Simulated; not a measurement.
input.yaml

```yaml
crystal:
  lattice:
    - [3.8207854797, 0.0, 0.0]
    - [-1.9103927399, 3.3088972879, 0.0]
    - [0.0, 0.0, 6.2396319746]
  atoms:
    - { symbol: Na, position: [0.3333333333, 0.6666666667, 0.25] }
    - { symbol: Na, position: [0.6666666667, 0.3333333333, 0.75] }
hamiltonian:
  xc: revpbe
  pseudopotentials:
    kind: paw
    paw:
      Na: "pseudopotentials/Na.paw"
basis:
  ecutwfc: 420
  fft_grid_basis: typed
kpoints:
  mp_grid: { grid: [16, 16, 9], shift: [0, 0, 0] }
magnetization:
  spin_polarized: false
scf:
  occupations: { method: fermi_dirac, width: 0.1 }
```

and its output:

```
Engine: dft, aarch64-unknown-linux-gnu
Pseudopotentials: kind: paw
Pseudopotential: Na, paw, valence charge 9, recommended cutoff 420 eV (normal) 
Functional definition: revPBE
  parameter kappa = 1.245
  parameter beta = 0.06672455060314922
  exchange = pbe_x(kappa = kappa, mu = beta*pi^2/3)
  correlation = pbe_c(beta = beta)
Crystal: 2 atoms, lattice volume = 78.885 Å³
Basis set: ecut = 420 eV, 1545 PW (Γ)
Bands: 13, of which v1, the nominal top of the filled ones, is band 9 counted from 1 (8 counted from 0)
Symmetry: 24 space group operations
Space group: P63/mmc (ITA 194), of the structure as read, at distance tolerance 4.3e-5 Å
k-points: 150 of 2304
Non-local potential: Na, projectors of the file, l = 0: 3, l = 1: 2, l = 2: 1
PAW form: soft (Blöchl's): semilocal exchange-correlation on the pseudo side does not see the compensation charge
PAW frozen core: Na, regenerated for the run's functional, and the local potential with it (the file was generated under x = pbe(κ = 0.804, μ = 0.2195149727645171), c = pbe(β = 0.06672455060314922))
PAW one-centre angular grid: Na, 110 points (default); XC on 64 Gauss nodes
Initial density: superposition of atomic densities (neutral atoms: chi_scale 0, normalization atom), corrected by the library's trained network
Initial wavefunctions: pseudopotential atomic-orbital guess
Functional: x = revpbe(κ = 1.245, μ = 0.2195149727645171), c = pbe(β = 0.06672455060314922)
SCF iter   1: F=—  HF=-2976.770313 eV  |F-HF|=—  |Δ(HF+E_count)|=         —  Δρ=2.22e-3  dr2=1.83e-3  ethr=1.77e-3  ⟨swp⟩=4.2  Hψ=9739  notcnv=0
SCF iter   2: F=—  HF=-2976.769071 eV  |F-HF|=—  |Δ(HF+E_count)|=   1.24e-3  Δρ=5.64e-4  dr2=2.20e-4  ethr=1.02e-5  ⟨swp⟩=2.0  Hψ=4450  notcnv=0
SCF iter   3: F=—  HF=-2976.769232 eV  |F-HF|=—  |Δ(HF+E_count)|=   1.61e-4  Δρ=3.00e-4  dr2=7.91e-5  ethr=1.22e-6  ⟨swp⟩=1.0  Hψ=1952  notcnv=0
SCF iter   4: F=—  HF=-2976.769306 eV  |F-HF|=—  |Δ(HF+E_count)|=   7.42e-5  Δρ=6.07e-5  dr2=5.14e-6  ethr=4.40e-7  ⟨swp⟩=1.8  Hψ=2112  notcnv=0
iter 5 did not close the SCF: its close was put off for the readings that it lacked (scf_convergence_deferred on its scf_iter line)
SCF iter   5: F=-2976.769306 eV  HF=-2976.769306 eV  |F-HF|=4.14e-8  |Δ(HF+E_count)|=   1.90e-7  Δρ=1.44e-5  dr2=9.79e-8  ethr=2.85e-8  ⟨swp⟩=2.7  Hψ=3318  notcnv=0
SCF iter   6: F=-2976.769306 eV  HF=-2976.769306 eV  |F-HF|=5.78e-9  |Δ(HF+E_count)|=   5.06e-8  Δρ=2.69e-6  dr2=8.36e-9  ethr=5.44e-10  ⟨swp⟩=1.0  Hψ=5938  notcnv=0
SCF 1 converged in 6 iterations: F = -2976.769306 eV  dr2 = 8.36e-9
SCF converged after 6 iterations
Free energy (F): -2976.769306 eV
Harris-Foulkes:  -2976.769306 eV  (|F-HF|=5.78e-9)
Internal energy: -2976.737016 eV  (E = F + TS)
E sigma→0 (E₀):  -2976.753161 eV
Entropy (-TS):   -0.032290 eV (-16.145 meV/atom)
Fermi energy:    1.592321 eV
--- Per-component energies (eV) ---
  E_band       = -485.920761
  E_kinetic    = 240.216325
  E_local      = -2922.167728  (includes V_loc(G=0)·N_el)
  E_nonlocal   = 229.737377
  E_hartree    = 1071.845230
  E_xc         = -77.137991
  E_vxc        = -98.521968  (∫ρ·V_xc dr)
  E_paw        = -529.568479  (= ΣΔE_a)
  E_vpaw       = -78.875113  (= ΣTr[D̂ρ^β])
  E_aug_tail   = -0.000066  (compensation charges beyond the density's cutoff)
  E_ewald      = -989.625611
  E_core_change = -0.036072  (= ΣΔE_core)
  E_smearing   = -0.032290  (= −TS)
  E_closure    = -0.000000  (closes the sum)
  Σ components = -2976.769306   (vs F -2976.769306, Δ=0.00e0)
```

Cost: the run behind this (2 atoms in its input) took 2.5 s on 2 threads (processor not recorded). The program was a development build.
